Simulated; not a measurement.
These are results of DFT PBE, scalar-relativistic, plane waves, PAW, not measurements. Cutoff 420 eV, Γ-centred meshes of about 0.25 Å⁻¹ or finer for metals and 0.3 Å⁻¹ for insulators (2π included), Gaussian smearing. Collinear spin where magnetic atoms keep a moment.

Temperature and zero-point effects are left out.

Two forms of MnBr4 were relaxed alike.

A. (ferromagnetic moments up to 3.0 μB)

```
CELL_PARAMETERS angstrom
4.33036 -5.28951 0.00000
4.33036 5.28951 0.00000
0.00000 0.00000 3.59343
ATOMIC_POSITIONS crystal
Mn 0.50000 0.50000 0.50000
Br 0.77588 0.77588 0.50000
Br 0.66573 0.33427 0.00000
Br 0.33427 0.66573 0.00000
Br 0.22412 0.22412 0.50000
```

B. (ferromagnetic moments up to 2.7 μB)

```
CELL_PARAMETERS angstrom
-3.73426 3.73426 5.13717
3.73426 -3.73426 5.13717
3.73426 3.73426 -5.13717
ATOMIC_POSITIONS crystal
Mn 0.50000 0.50000 0.00000
Br 0.37129 0.61895 0.24766
Br 0.37129 0.12363 0.75234
Br 0.38105 0.62871 0.75234
Br 0.87637 0.62871 0.24766
```

Task: Which is lower in energy, and by how much?

Result: A is lower, by 10 meV/atom. A has space group Cmmm (No. 65), 32.9 Å³/atom and no gap on its mesh; B has space group I-4m2 (No. 119), 57.3 Å³/atom and no gap. Counting Br atoms around Mn (those within 1.25 times the shortest such distance or 1.15 times the sum of covalent radii), A has Mn 6 and B has Mn 4. Both come from trial cells of a structure search.

The k mesh leaves some 4 meV/atom of noise in the energy of each metallic cell. Weakly bound directions are ill-defined at this level, which has no dispersion term (Cmmm, I-4m2), and this can change margins and order among such cells. No Hubbard U is applied to the open shell of Mn. The magnetic state reached may not be the lowest. In such compounds a missing gap is often an artefact of a semilocal functional without U, since the open shell pins the Fermi level. Cells relaxed within their symmetry can be saddle points. Some types were kept out of the candidates beforehand, so the set may lack a known form.

Wall time of the runs, where recorded: PBE cell relaxation (2 runs, 5 atoms), 2.8 to 3.6 min each on 1 to 4 threads; PBE phonon run, 14 min on 3 threads. They ran on Arm Neoverse N1. Launch command of the longest: `dft run input.yaml --threads 3 --pin off --max-ram 7680MiB --backend cpu --events-out ev --progress --plain --runs-dir out`. The times give a sense of scale, and aren't a controlled comparison. The hosts were shared, and the program was a development build.
